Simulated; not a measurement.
**O on Cu(100): change of the work function**

Wanted: Δφ(θ) for O/Cu(100), starting from the hollow site.

Calculated with an electronic-structure code; plane-wave DFT, PBE, built-in PAW.

## 1. Set-up

The cell holds 4 atoms: 4 Cu. Its edges and angles: a = 2.553 Å, b = 2.553 Å, c = 23.415 Å, α = 90.0°, β = 90.0°, γ = 90.0°. Vacuum lies along c.

## 2. The clean slab

The bare slab comes first, as the zero from which every change is counted. The two lowest layers are held at bulk places and the upper ones relax. The dipole correction removes the false field that a one-sided slab makes across the periodic vacuum, so each face gets a flat vacuum level of its own.

Input file input.yaml:

```yaml
crystal:
  lattice:
    - [2.5526554801, 0.0, 0.0]
    - [0.0, 2.5526554801, 0.0]
    - [0.0, 0.0, 23.415]
  atoms:
    - { symbol: Cu, position: [0.5, 0.5, 0.3843689942] }
    - { symbol: Cu, position: [0.0, 0.0, 0.4614563314] }
    - { symbol: Cu, position: [0.5, 0.5, 0.5385436686] }
    - { symbol: Cu, position: [0.0, 0.0, 0.6156310058] }
kpoints:
  mp_grid: { grid: [12, 12, 1] }
hamiltonian:
  xc: pbe
scf:
  occupations: { method: fermi_dirac, width: 0.1 }
  convergence: { dr2_threshold: 1.0e-08 }
efield:
  axis: 3
  dipole_correction: true
  ramp_position: 0.97
  ramp_width: 0.06
relax:
  f_tol: 0.02
  max_steps: 60
  constraints: [{ sites: [0, 1] }]
output:
  write_potential: true
  write_density: true
  volumetric_format: npy
```

Launch:

```console
> dft run input.yaml --threads 4 --pin off --max-ram 16384MiB --backend cpu --events-out ev --progress --plain --runs-dir out
```

Numbers of over 12 decimals in the logs are rounded to 6 here.

Output:

```text
Engine: dft, aarch64-unknown-linux-gnu
Pseudopotentials: kind: paw
Pseudopotential: Cu, paw, valence charge 19, recommended cutoff 420 eV (normal), Cu.paw
Functional definition: PBE
  parameter kappa = 0.804
  parameter beta = 0.066725
  exchange = pbe_x(kappa = kappa, mu = beta*pi^2/3)
  correlation = pbe_c(beta = beta)
Crystal: 4 atoms, lattice volume = 152.573 Å³
Basis set: ecut = 420 eV, 3011 PW (Γ), exchange–correlation on 36×36×320 points (8 copies of the dense FFT grid, shifted against one another)
Bands: 46, of which v1, the nominal top of the filled ones, is band 38 counted from 1 (37 counted from 0)
Symmetry: 8 space group operations
k-points: 28 of 144
Non-local potential: Cu, projectors of the file, l = 0: 3, l = 1: 2, l = 2: 3, l = 3: 1
PAW form: soft (Blöchl's): semilocal exchange-correlation on the pseudo side does not see the compensation charge
PAW one-centre angular grid: Cu, 590 points (default); XC on 64 Gauss nodes
Initial density: superposition of atomic densities (neutral atoms: chi_scale 0, normalization atom), corrected by the library's trained network
Initial wavefunctions: pseudopotential atomic-orbital guess
Functional: x = pbe(κ = 0.804, μ = 0.219515), c = pbe(β = 0.066725)
SCF iter   1: F=—  HF=-26499.487320 eV  |F-HF|=—  |Δ(HF+E_count)|=         —  Δρ=1.44e-3  dr2=1.11e-2  ethr=1.77e-3  p=-0.000 e·Å  D=-7.17e-15 V/Å  ΔV_dip=0.00 eV  dr2_dipole=9.36e-9  V_vac-E_F(+/−)=4.49/4.49 eV  ⟨swp⟩=8.7  Hψ=5648  notcnv=0  defer=4
efield: sawtooth ramp at fractional position 0.9700 (set: `efield.ramp_position`, or a place that a band, a saddle search or an elastic batch's reference lends), width 0.0600; the density the first Hamiltonian is built on has a dipole p = -0.000 e·Å; the dipole correction subtracts the counter field D = -7.17e-15 V/Å, which shifts the + side's vacuum level by +0.00 eV against the − side's; the planar-averaged density in the ramp window peaks in size at 3.2e-5 e/Å³
preconditioner: auto → LDOS  [metal: Δε(μ)=0.060 eV  Ē_g=8.062 eV  σ=0.100 eV  W_gap=0.15  n_scr=18 (ndim 8)  ℏωp=19.9 eV  f_vac=0.639  D(μ)=1.29/eV (n_scr^D=8)  β→1.0]
SCF iter   2: F=—  HF=-26499.492234 eV  |F-HF|=—  |Δ(HF+E_count)|=   4.91e-3  Δρ=1.83e-3  dr2=4.23e-3  ethr=1.46e-5  p=-0.000 e·Å  D=-6.15e-6 V/Å  ΔV_dip=0.00 eV  dr2_dipole=8.99e-8  V_vac-E_F(+/−)=4.58/4.58 eV  ⟨swp⟩=2.9  Hψ=2867  notcnv=0  defer=39
SCF iter   3: F=—  HF=-26499.491934 eV  |F-HF|=—  |Δ(HF+E_count)|=   3.00e-4  Δρ=1.46e-3  dr2=1.64e-3  ethr=5.57e-6  p=-0.000 e·Å  D=-3.99e-5 V/Å  ΔV_dip=0.00 eV  dr2_dipole=2.09e-7  V_vac-E_F(+/−)=4.57/4.57 eV  ⟨swp⟩=2.5  Hψ=2210  notcnv=0  defer=39
SCF iter   4: F=—  HF=-26499.491508 eV  |F-HF|=—  |Δ(HF+E_count)|=   4.25e-4  Δρ=1.91e-4  dr2=1.24e-4  ethr=2.16e-6  p=0.000 e·Å  D=2.29e-5 V/Å  ΔV_dip=-0.00 eV  dr2_dipole=3.76e-9  V_vac-E_F(+/−)=4.57/4.57 eV  ⟨swp⟩=2.0  Hψ=1832  notcnv=0  defer=39
SCF iter   5: F=—  HF=-26499.491515 eV  |F-HF|=—  |Δ(HF+E_count)|=   6.70e-6  Δρ=1.10e-4  dr2=2.44e-5  ethr=1.63e-7  p=-0.000 e·Å  D=-1.13e-5 V/Å  ΔV_dip=0.00 eV  dr2_dipole=1.49e-9  V_vac-E_F(+/−)=4.58/4.58 eV  ⟨swp⟩=2.1  Hψ=1761  notcnv=0  defer=39
SCF iter   6: F=—  HF=-26499.491522 eV  |F-HF|=—  |Δ(HF+E_count)|=   7.00e-6  Δρ=1.05e-4  dr2=1.04e-5  ethr=3.21e-8  p=0.000 e·Å  D=2.18e-5 V/Å  ΔV_dip=-0.00 eV  dr2_dipole=1.22e-8  V_vac-E_F(+/−)=4.58/4.58 eV  ⟨swp⟩=2.0  Hψ=1843  notcnv=0  defer=39
SCF iter   7: F=—  HF=-26499.491515 eV  |F-HF|=—  |Δ(HF+E_count)|=   7.04e-6  Δρ=2.78e-5  dr2=8.10e-7  ethr=1.37e-8  p=0.000 e·Å  D=4.93e-6 V/Å  ΔV_dip=-0.00 eV  dr2_dipole=2.35e-11  V_vac-E_F(+/−)=4.58/4.58 eV  ⟨swp⟩=2.1  Hψ=1733  notcnv=0  defer=39
SCF iter   8: F=—  HF=-26499.491526 eV  |F-HF|=—  |Δ(HF+E_count)|=   1.13e-5  Δρ=2.01e-5  dr2=4.10e-7  ethr=1.07e-9  p=0.000 e·Å  D=3.53e-6 V/Å  ΔV_dip=-0.00 eV  dr2_dipole=2.39e-9  V_vac-E_F(+/−)=4.58/4.58 eV  ⟨swp⟩=2.0  Hψ=1851  notcnv=0  defer=39
SCF iter   9: F=—  HF=-26499.491526 eV  |F-HF|=—  |Δ(HF+E_count)|=   1.27e-7  Δρ=8.58e-6  dr2=8.09e-8  ethr=5.39e-10  p=0.000 e·Å  D=5.33e-7 V/Å  ΔV_dip=-0.00 eV  dr2_dipole=3.71e-10  V_vac-E_F(+/−)=4.58/4.58 eV  ⟨swp⟩=2.0  Hψ=1812  notcnv=0  defer=39
SCF iter  10: F=-26499.491526 eV  HF=-26499.491526 eV  |F-HF|=5.55e-8  |Δ(HF+E_count)|=   3.77e-8  Δρ=1.16e-6  dr2=1.64e-9  ethr=1.32e-11  p=0.000 e·Å  D=2.47e-7 V/Å  ΔV_dip=-0.00 eV  dr2_dipole=7.83e-12  V_vac-E_F(+/−)=4.58/4.58 eV  ⟨swp⟩=8.1  Hψ=9194  notcnv=0
SCF 1 converged in 10 iterations: F = -26499.491526 eV  dr2 = 1.64e-9
  greatest PAW one-centre occupation: 1.000 electrons in one spin orbital (limit 2), on the Cu atom at site 3 (counted from 0), in its partial waves of l = 0
relax step   1: F+E_penalty+E_count = -26499.49152650 eV  Δ(F+E_penalty+E_count) = +0.000e0 eV  max|allowed force component| = 2.181e-1 eV/Å  Δτ_max = 0.0000 Å  (10 SCF iters, accepted)
Initial density: handed on by an earlier stage of this run
Initial wavefunctions: those handed on with the density
iter 1 solved again at ethr=4.94e-7 eV; its pass at ethr=3.10e-3 eV (dr2=3.76e-4 eV) is discarded
SCF iter   1: F=—  HF=-26499.493642 eV  |F-HF|=—  |Δ(HF+E_count)|=         —  Δρ=7.18e-4  dr2=3.81e-4  ethr=4.94e-7  p=0.000 e·Å  D=6.55e-7 V/Å  ΔV_dip=-0.00 eV  dr2_dipole=5.33e-7  V_vac-E_F(+/−)=4.58/4.58 eV  ⟨swp⟩=2.8  Hψ=4247  notcnv=0  defer=52
efield: sawtooth ramp at fractional position 0.9700 (set: `efield.ramp_position`, or a place that a band, a saddle search or an elastic batch's reference lends), width 0.0600; the density the first Hamiltonian is built on has a dipole p = 0.000 e·Å; the dipole correction subtracts the counter field D = 6.55e-7 V/Å, which shifts the + side's vacuum level by -0.00 eV against the − side's; the planar-averaged density in the ramp window peaks in size at 2.3e-5 e/Å³
preconditioner: auto → LDOS  [metal: Δε(μ)=0.090 eV  Ē_g=8.129 eV  σ=0.100 eV  W_gap=0.22  n_scr=18 (ndim 8)  ℏωp=19.9 eV  f_vac=0.638  D(μ)=1.28/eV (n_scr^D=8)  β→1.0]
SCF iter   2: F=—  HF=-26499.493463 eV  |F-HF|=—  |Δ(HF+E_count)|=   1.80e-4  Δρ=1.93e-4  dr2=8.92e-5  ethr=4.94e-7  p=0.000 e·Å  D=2.69e-4 V/Å  ΔV_dip=-0.01 eV  dr2_dipole=1.27e-5  V_vac-E_F(+/−)=4.58/4.58 eV  ⟨swp⟩=2.1  Hψ=2198  notcnv=0  defer=52
SCF iter   3: F=—  HF=-26499.493458 eV  |F-HF|=—  |Δ(HF+E_count)|=   4.73e-6  Δρ=1.84e-4  dr2=3.53e-5  ethr=1.17e-7  p=0.000 e·Å  D=1.03e-4 V/Å  ΔV_dip=-0.00 eV  dr2_dipole=5.88e-7  V_vac-E_F(+/−)=4.58/4.58 eV  ⟨swp⟩=2.0  Hψ=1859  notcnv=0  defer=52
SCF iter   4: F=—  HF=-26499.493455 eV  |F-HF|=—  |Δ(HF+E_count)|=   2.82e-6  Δρ=9.12e-5  dr2=8.65e-6  ethr=4.64e-8  p=0.000 e·Å  D=1.63e-4 V/Å  ΔV_dip=-0.00 eV  dr2_dipole=1.04e-7  V_vac-E_F(+/−)=4.58/4.58 eV  ⟨swp⟩=2.0  Hψ=1849  notcnv=0  defer=52
SCF iter   5: F=—  HF=-26499.493458 eV  |F-HF|=—  |Δ(HF+E_count)|=   3.12e-6  Δρ=2.20e-5  dr2=5.03e-7  ethr=1.14e-8  p=0.000 e·Å  D=1.56e-4 V/Å  ΔV_dip=-0.00 eV  dr2_dipole=1.16e-8  V_vac-E_F(+/−)=4.58/4.58 eV  ⟨swp⟩=2.0  Hψ=1786  notcnv=0  defer=52
SCF iter   6: F=—  HF=-26499.493458 eV  |F-HF|=—  |Δ(HF+E_count)|=   2.31e-7  Δρ=1.23e-5  dr2=1.50e-7  ethr=6.62e-10  p=0.000 e·Å  D=1.63e-4 V/Å  ΔV_dip=-0.00 eV  dr2_dipole=2.72e-9  V_vac-E_F(+/−)=4.58/4.58 eV  ⟨swp⟩=2.0  Hψ=1850  notcnv=0  defer=52
SCF iter   7: F=-26499.493458 eV  HF=-26499.493458 eV  |F-HF|=7.91e-9  |Δ(HF+E_count)|=   8.22e-8  Δρ=2.24e-6  dr2=5.36e-9  ethr=1.32e-11  p=0.000 e·Å  D=1.65e-4 V/Å  ΔV_dip=-0.00 eV  dr2_dipole=5.96e-12  V_vac-E_F(+/−)=4.58/4.58 eV  ⟨swp⟩=8.1  Hψ=9402  notcnv=0
SCF 2 converged in 7 iterations: F = -26499.493458 eV  dr2 = 5.36e-9
  greatest PAW one-centre occupation: 1.000 electrons in one spin orbital (limit 2), on the Cu atom at site 0 (counted from 0), in its partial waves of l = 0
relax step   2: F+E_penalty+E_count = -26499.49345845 eV  Δ(F+E_penalty+E_count) = -1.932e-3 eV  max|allowed force component| = 1.395e-1 eV/Å  Δτ_max = 0.0117 Å  (7 SCF iters, accepted)
SCF iter   1: F=—  HF=-26499.495296 eV  |F-HF|=—  |Δ(HF+E_count)|=         —  Δρ=1.19e-3  dr2=9.92e-4  ethr=1.36e-5  p=0.000 e·Å  D=1.65e-4 V/Å  ΔV_dip=-0.00 eV  dr2_dipole=3.18e-9  V_vac-E_F(+/−)=4.58/4.58 eV  ⟨swp⟩=3.2  Hψ=3121  notcnv=0  defer=52
efield: sawtooth ramp at fractional position 0.9700 (set: `efield.ramp_position`, or a place that a band, a saddle search or an elastic batch's reference lends), width 0.0600; the density the first Hamiltonian is built on has a dipole p = 0.000 e·Å; the dipole correction subtracts the counter field D = 1.65e-4 V/Å, which shifts the + side's vacuum level by -0.00 eV against the − side's; the planar-averaged density in the ramp window peaks in size at 2.2e-5 e/Å³
preconditioner: auto → LDOS  [metal: Δε(μ)=0.088 eV  Ē_g=8.129 eV  σ=0.100 eV  W_gap=0.21  n_scr=18 (ndim 8)  ℏωp=19.9 eV  f_vac=0.638  D(μ)=1.29/eV (n_scr^D=8)  β→1.0]
SCF iter   2: F=—  HF=-26499.494825 eV  |F-HF|=—  |Δ(HF+E_count)|=   4.71e-4  Δρ=3.85e-4  dr2=2.55e-4  ethr=1.31e-6  p=0.000 e·Å  D=5.86e-4 V/Å  ΔV_dip=-0.01 eV  dr2_dipole=3.47e-5  V_vac-E_F(+/−)=4.57/4.58 eV  ⟨swp⟩=2.0  Hψ=2546  notcnv=0  defer=52
SCF iter   3: F=—  HF=-26499.494799 eV  |F-HF|=—  |Δ(HF+E_count)|=   2.58e-5  Δρ=4.05e-4  dr2=1.71e-4  ethr=3.36e-7  p=0.000 e·Å  D=4.58e-4 V/Å  ΔV_dip=-0.01 eV  dr2_dipole=3.20e-6  V_vac-E_F(+/−)=4.57/4.58 eV  ⟨swp⟩=2.2  Hψ=2080  notcnv=0  defer=52
SCF iter   4: F=—  HF=-26499.494776 eV  |F-HF|=—  |Δ(HF+E_count)|=   2.40e-5  Δρ=6.85e-5  dr2=6.36e-6  ethr=2.25e-7  p=0.000 e·Å  D=4.56e-4 V/Å  ΔV_dip=-0.01 eV  dr2_dipole=2.49e-7  V_vac-E_F(+/−)=4.57/4.58 eV  ⟨swp⟩=2.0  Hψ=1803  notcnv=0  defer=52
SCF iter   5: F=—  HF=-26499.494796 eV  |F-HF|=—  |Δ(HF+E_count)|=   2.04e-5  Δρ=2.59e-5  dr2=9.69e-7  ethr=8.37e-9  p=0.000 e·Å  D=4.76e-4 V/Å  ΔV_dip=-0.01 eV  dr2_dipole=9.11e-8  V_vac-E_F(+/−)=4.57/4.58 eV  ⟨swp⟩=2.9  Hψ=1992  notcnv=0  defer=52
SCF iter   6: F=—  HF=-26499.494796 eV  |F-HF|=—  |Δ(HF+E_count)|=   1.95e-7  Δρ=7.49e-6  dr2=6.43e-8  ethr=1.27e-9  p=0.000 e·Å  D=4.75e-4 V/Å  ΔV_dip=-0.01 eV  dr2_dipole=4.70e-9  V_vac-E_F(+/−)=4.57/4.58 eV  ⟨swp⟩=2.0  Hψ=1717  notcnv=0  defer=52
SCF iter   7: F=—  HF=-26499.494796 eV  |F-HF|=—  |Δ(HF+E_count)|=   2.25e-7  Δρ=3.81e-6  dr2=1.47e-8  ethr=1.32e-11  p=0.000 e·Å  D=4.89e-4 V/Å  ΔV_dip=-0.01 eV  dr2_dipole=1.12e-10  V_vac-E_F(+/−)=4.57/4.58 eV  ⟨swp⟩=9.8  Hψ=9018  notcnv=0
SCF iter   8: F=—  HF=-26499.494796 eV  |F-HF|=—  |Δ(HF+E_count)|=   7.59e-8  Δρ=3.61e-6  dr2=1.52e-8  ethr=1.32e-11  p=0.000 e·Å  D=4.94e-4 V/Å  ΔV_dip=-0.01 eV  dr2_dipole=3.72e-10  V_vac-E_F(+/−)=4.57/4.58 eV  ⟨swp⟩=9.1  Hψ=8386  notcnv=0
SCF iter   9: F=-26499.494796 eV  HF=-26499.494796 eV  |F-HF|=1.08e-9  |Δ(HF+E_count)|=   1.26e-8  Δρ=1.23e-6  dr2=2.58e-9  ethr=1.32e-11  p=0.000 e·Å  D=4.96e-4 V/Å  ΔV_dip=-0.01 eV  dr2_dipole=1.01e-10  V_vac-E_F(+/−)=4.57/4.58 eV  ⟨swp⟩=6.8  Hψ=8438  notcnv=0
SCF 3 converged in 9 iterations: F = -26499.494796 eV  dr2 = 2.58e-9
relax step   3: F+E_penalty+E_count = -26499.49479638 eV  Δ(F+E_penalty+E_count) = -1.338e-3 eV  max|allowed force component| = 2.096e-3 eV/Å  Δτ_max = 0.0196 Å  (9 SCF iters, accepted)
NSCF: frozen V_eff on 28 k-points
the band table was solved once a step of the walk had ended and its energy, with any forces and stress, was formed, with the checks that follow a solve (6803 applications of the Hamiltonian). They found nothing against the state; the energy, forces and stress were not computed again (output.eigenvalues in the input reference)
WARN: The output density's exchange-correlation potential varies sharply where the density is thin. Do not read a vacuum level from v_tot or v_xc, or from such a field of the output density. On a cell that repeats whose density bears no net charge and no dipole along the vacuum's axis use v_es (v_loc + v_h of the components); under efield.dipole_correction with no amplitude use v_es + v_field, which holds any externa [...]
SCF converged after 9 iterations
Free energy (F): -26499.494796 eV
Harris-Foulkes:  -26499.494796 eV  (|F-HF|=1.08e-9)
Internal energy: -26499.450325 eV  (E = F + TS)
E sigma→0 (E₀):  -26499.472561 eV
Entropy (-TS):   -0.044472 eV (-11.118 meV/atom)
Fermi energy:    2.077824 eV
Dipole field:    D = 0.000480 V/Å  (p = 0.000405 e·Å, saw-weighted, corrected)
Work function:   Φ+ = 4.5707 eV   Φ− = 4.5819 eV
Levels:          The Fermi level and band energies are counted from a zero that moves with the ramp; work functions are not
--- Per-component energies (eV) ---
  E_band       = -2536.166481
  E_kinetic    = 1198.309528
  E_local      = -168854.316736  (includes V_loc(G=0)·N_el)
  E_nonlocal   = 1567.140432
  E_hartree    = 82915.850747
  E_xc         = -355.051919
  E_vxc        = -457.887175  (∫ρ·V_xc dr)
  E_paw        = -6658.907342  (= ΣΔE_a)
  E_vpaw       = -1821.114881  (= ΣTr[D̂ρ^β])
  E_aug_tail   = 0.001125  (compensation charges beyond the density's cutoff)
  E_efield     = 0.000000  (sawtooth field / dipole correction)
  E_vefield    = -0.000313  (∫n·V_field dr)
  E_ewald      = 63687.523840
  E_smearing   = -0.044472  (= −TS)
  E_closure    = -0.000000  (closes the sum)
  Σ components = -26499.494796   (vs F -26499.494796, Δ=0.00e0)
--- Forces (eV/Å), atoms counted from 1 ---
  atom   1  Cu     0.00000000     0.00000000     0.10441413
  atom   2  Cu    -0.00000000     0.00000000    -0.10661282
  atom   3  Cu     0.00000000     0.00000000     0.00010979
  atom   4  Cu     0.00000000     0.00000000     0.00209603
  max |Σ_I F_I| component: 7.12e-6 eV/Å
--- Band table (eV; the first three rows and the last of 28) ---
  k-point 0: bands = [... 34 lower, 0.3997, 0.6183, 0.6474, 0.6474, 0.6479, 1.6164, 3.1949, 6.4525, ... 4 higher]
  k-point 1: bands = [... 34 lower, 0.4671, 0.5052, 0.5494, 0.6055, 0.6780, 1.9009, 3.5303, 6.6065, ... 4 higher]
  k-point 2: bands = [... 34 lower, 0.4625, 0.4862, 0.5546, 0.6159, 0.6727, 2.5350, 4.3478, 7.0666, ... 4 higher]
  k-point 27: bands = [... 34 lower, 1.0039, 1.0231, 4.5597, 4.5597, 6.7457, 6.7457, 9.5125, 9.5174, ... 4 higher]
--- Relaxed structure (3 steps of the walk, 3 accepted, 0 SCFs on fresh bases) ---
  F+E_penalty+E_count = -26499.49479638 eV   max|allowed force component| = 2.096e-3 eV/Å
  atoms:
    - { symbol: Cu, position: [0.5, 0.5, 0.384369] }
    - { symbol: Cu, position: [0.0, 0.0, 0.461456] }
    - { symbol: Cu, position: [0.5, 0.5, 0.539882] }
    - { symbol: Cu, position: [0, 0.0, 0.615758] }
```

It took 18 s on 4 threads of Arm Neoverse V1, shared host; peak memory 0.5 GiB.

Step by step:

| step | energy less that of the first step (eV) | largest force component (eV/Å) |
| --- | --- | --- |
| 1 | 0.0000 | 0.2181 |
| 2 | -0.0019 | 0.1395 |
| 3 | -0.0033 | 0.0021 |

Forces are held to the 8 operations that the run works with; a distortion that breaks them can't arise in this run.

The atoms that moved most (Å):

| atom | dx | dy | dz | length |
| --- | --- | --- | --- | --- |
| Cu3 | 0.000 | 0.000 | 0.031 | 0.031 |

The relaxed structure:

```xyz
4
Lattice="2.5527 0.0000 0.0000 0.0000 2.5527 0.0000 0.0000 0.0000 23.4150" Properties=species:S:1:pos:R:3
Cu    1.2763    1.2763    9.0000
Cu    0.0000    0.0000   10.8050
Cu    1.2763    1.2763   12.6413
Cu    0.0000    0.0000   14.4180
```

This step gave:

* energy at zero smearing: -26499.4726 eV
* work function, upper face: 4.571 eV
* dipole along the normal: 4.05e-4 e·Å

Running mean over 1.805 Å of the planar mean; the ramp of the sawtooth is left out. Electron's electrostatic potential energy less the Fermi level against z:

z (Å), electron's electrostatic potential energy less the Fermi level (eV) and a bar from the least value:
```
      3.0       4.58 ##############################
      3.5       4.58 ##############################
      4.0       4.58 ##############################
      4.5       4.58 ##############################
      5.0       4.58 ##############################
      5.5       4.57 ##############################
      6.0       4.54 ##############################
      6.5       4.45 ##############################
      7.0       4.10 #############################
      7.5       2.70 ##########################
      8.0      -1.44 #################
      8.5      -6.20 ######
      9.0      -8.30 ##
      9.5      -8.63 #
     10.0      -8.72 #
     10.5      -8.78 
     11.0      -8.72 #
     11.5      -8.54 #
     12.0      -8.55 #
     12.5      -8.77 
     13.0      -8.94 
     13.5      -9.00 
     14.0      -8.80 
     14.5      -8.20 ##
     15.0      -5.53 ########
     15.5      -0.62 ###################
     16.0       3.08 ###########################
     16.5       4.18 #############################
     17.0       4.46 ##############################
     17.5       4.54 ##############################
     18.0       4.56 ##############################
     18.5       4.57 ##############################
     19.0       4.57 ##############################
     19.5       4.57 ##############################
     20.0       4.57 ##############################
```

The relaxation took 3 steps and lowered the energy by 0.0033 eV; the largest force on the free atoms ends at 0.0021 eV/Å.

The work function of the upper face is 4.57 eV.

(Continued in part 2 of 4.)

[Logs are printed without paths, hosts, clocks, repeated set-up lines and the standing remarks that a program may print on its own settings, such as how far it seeks lower states.]

[Hosts, paths, dates, database ids (printed as entryN), source tags and the programs' standing remarks are cut or masked in the printed files.]

[Maps of the electrostatic potential energy from the program leave out the sawtooth potential of an applied field or a dipole correction, so their vacuum need not be flat; planar profiles and work functions include it.]
